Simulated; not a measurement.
# LaSb (NiAs type): other levels of theory at one geometry

An exercise on one series of results from a longer session: the logs are not shown, and one member is left open.

Method: DFT at several levels, plane waves, PAW.

1 further run of the same task is left out (it didn't finish). Runs told in other sessions of the task aren't counted.

**Starting point**

It takes space group P6_3/mmc (No. 194, hexagonal). Conventional cell: a = 4.572 Å, b = 4.572 Å, c = 8.037 Å, α = 90.00°, β = 90.00°, γ = 120.00°. Around La (site symmetry -3m) lie 6 Sb at 3.32 Å. Sb (site symmetry -6m2) has 6 La at 3.32 Å in its first shell of neighbours.

As a file:

```
La Sb
1.0
     4.57249    0.00000    0.00000
    -2.28625    3.95989    0.00000
     0.00000    0.00000    8.03671
La Sb
2 2
Direct
  0.00000 0.00000 0.00000
  0.00000 0.00000 0.50000
  0.33333 0.66667 0.25000
  0.66667 0.33333 0.75000
```

This cell comes from an earlier session at PBE: 36.379 Å³/atom at 0.00 GPa, on a 8×8×4 mesh, no gap.

Levels to run: PBE+SOC; r²SCAN; PBEsol; LDA. Hardware: 2 threads of Arm Neoverse V2, shared host.

Set-up of the first run:

Input file input.yaml:

```yaml
crystal:
  lattice:
    - [4.5724917486, 0.0, 0.0]
    - [-2.2862458743, 3.9598940129, 0.0]
    - [0.0, 0.0, 8.0367069228]
  atoms:
    - { symbol: La, position: [0.0, 0.0, 0.0] }
    - { symbol: La, position: [0.0, 0.0, 0.5] }
    - { symbol: Sb, position: [0.3333333333, 0.6666666667, 0.25] }
    - { symbol: Sb, position: [0.6666666667, 0.3333333333, 0.75] }
basis:
  ecutwfc: 420
  ecutrho_ratio: 4
kpoints:
  mp_grid: { grid: [8, 8, 4] }
hamiltonian:
  xc: pbe
scf:
  occupations: { method: gaussian, width: 0.05 }
output:
  forces: true
  stress: true
  eigenvalues: true
  populations: true
  hubbard: { sites: [{ species: La, l: f }] }
  dos: { projected: true, de: 0.02 }
  write_density: true
  write_potential: true
  elf: true
  volumetric_format: npy
magnetization:
  noncollinear: true
  spin_orbit: true
```

Launch:

```console
> dft run input.yaml --threads 2 --pin off --max-ram 2662MiB --backend cpu --events-out ev --progress --plain --runs-dir out
```

Among the steps run: PBE+SOC; r²SCAN; PBEsol; LDA.

One table of the session follows, with a row left open; its other results are not shown here.

| level | pressure (GPa) |
| --- | --- |
| PBE | 0.0 |
| LDA | ? |
| PBEsol | -2.2 |
| PBE+SOC | -0.1 |
| r²SCAN | 0.1 |

Q: Estimate the row for LDA from the others.

As computed: pressure (GPa): -3.4. In the column «pressure (GPa)» it is the lowest.

The pressure runs from -3.4 GPa (LDA) to 0.1 GPa (r²SCAN); a negative pressure means that level wants a smaller cell, a positive one a larger cell. Total energies of different levels have different zeros and can't be compared.

Wall times with 4 atoms in the input: PBEsol single point, 6.5 s; LDA single point, 6.8 s; r2SCAN single point, 15 s; PBE single point, 37 s; PBE single point with spin-orbit coupling, 60 s. They ran on 2 threads of Arm Neoverse V2. The times give a sense of scale, and aren't a controlled comparison. The machines were shared with other jobs. The program was a development build.
